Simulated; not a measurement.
All numbers below come from an electronic-structure code, DFT PBE, scalar-relativistic, plane waves, PAW. All cells share a 420 eV cutoff and Γ-centred k meshes spaced at most about 0.3 Å⁻¹ (about 0.25 or finer for metals, 2π included). No spin polarisation in the final relaxations.

These are static total energies at zero pressure. All come from trial cells, and lower structures may exist.

Question: Which of these relaxed structures of Ga2AsN is the lowest in energy?
A.

```xyz
4
Lattice="1.6502 0.9527 6.1694 -1.6502 0.9527 6.1694 0.0000 -1.9055 6.1694" Properties=species:S:1:pos:R:3 pbc="T T T"
Ga    0.0000    0.0000   14.2270
Ga    0.0000    0.0000    4.2813
As    0.0000    0.0000    0.0000
N     0.0000    0.0000    9.2542
```

B.

```xyz
4
Lattice="3.5131 0.0000 0.0000 0.0000 3.5131 0.0000 0.0000 0.0000 4.9208" Properties=species:S:1:pos:R:3 pbc="T T T"
Ga    0.0000    0.0000    2.4604
Ga    1.7566    1.7566    0.0000
As    0.0000    0.0000    0.0000
N     1.7566    1.7566    2.4604
```

C.

```xyz
4
Lattice="3.6247 0.0000 0.0000 -1.8123 3.1391 0.0000 0.0000 0.0000 6.0964" Properties=species:S:1:pos:R:3 pbc="T T T"
Ga    0.0000    2.0927    0.3062
Ga    1.8123    1.0464    2.7940
As    1.8123    1.0464    5.2918
N     0.0000    2.0927    2.2767
```

D.

```xyz
4
Lattice="3.6400 0.0000 0.0000 0.0000 3.6400 0.0000 0.0000 0.0000 5.1586" Properties=species:S:1:pos:R:3 pbc="T T T"
Ga    1.8200    0.0000    3.6007
Ga    0.0000    1.8200    1.5579
As    0.0000    0.0000    0.0000
N     1.8200    1.8200    2.5793
```

Answer: D. It has As and N ordered on zinc blende sites, space group P-4m2 (No. 115); the next, C, with As and N ordered on wurtzite sites, space group P3m1 (No. 156), lies 35 meV/atom higher. Counting As or N atoms around Ga (for each partner element, those within 1.25 times its shortest distance or 1.15 times the sum of covalent radii, where it is the nearest in units of that sum or under 1.3), the lowest and the next both have Ga 4.

Cells relaxed within their symmetry can be saddle points. Some candidate types were left out of the draw beforehand, so a known form may be missing.

Run times: 4 of the runs behind this (PBE cell relaxation; inputs of 4 atoms) took 45 s to 2.6 min of wall time each, on one thread of Intel Xeon 6975P-C (Granite Rapids). Launch command: `dft run input.yaml --threads 1 --pin off --max-ram 2560MiB --backend cpu --events-out ev --progress --plain --runs-dir out`. The hosts were shared, and the program was a development build.
